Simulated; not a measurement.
Crystal: AlCu.

```
Al Cu
1.0
     0.00000    2.25677    2.25677
     2.25677    0.00000    2.25677
     2.25677    2.25677    0.00000
Al Cu
1 1
Direct
  0.75000 0.75000 0.75000
  0.00000 0.00000 0.00000
```

The cell was built by a generator and needn't be a form met in nature.

Base run:

| Item | Value |
| --- | --- |
| Program | unnamed code |
| Functional | LDA |
| Potentials or basis | built-in PAW |
| Cutoff | 420 eV (not typed: the program's choice for these potentials) |
| k mesh | 10 × 10 × 10 |
| Occupations | fermi-dirac, width 0.05 eV |
| Spin | no spin polarisation |

Its results: band gap on the k mesh none (metal or under the smearing width); pressure 102.2 GPa.

**Question.** After a change of settings the same cell gave: band gap on the k mesh none (metal or under the smearing width); pressure 101.8 GPa. Which change was it?
A. hubbard terms from none to Cu d U = 2 eV; hubbard projectors from none to ortho-atomic (the default)
B. functional from LDA to BLYP
C. functional from LDA to r2SCAN; cutoff from 420 eV (not typed: the program's choice for these potentials) to 500 eV (not typed: the program's choice for these potentials)
D. functional from LDA to RPBE

**Answer.** A.

Caveats: the pressure on the cell as given is tens of GPa; the PAW data sets come from PBE, with cores solved anew for the run's functional, which leaves a small shift of forces and pressure; U without spin polarisation on a metal has little footing (some runs); the U is typed as a test and isn't derived for this compound (some runs).

Time and hardware: 10 timed runs behind this (inputs of 2 atoms) needed 1.1 to 4.2 s of wall time each (median 2.8 s), on 2 threads of Arm Neoverse V2. For example: PBE single point, 1.1 s; BLYP band structure, 2.2 s; RPBE band structure, 2.3 s; LDA band structure, 3.2 s; r2SCAN band structure, 4.2 s. The times give a sense of scale, and aren't a controlled comparison. The hosts were shared with other jobs. The program was a development build.
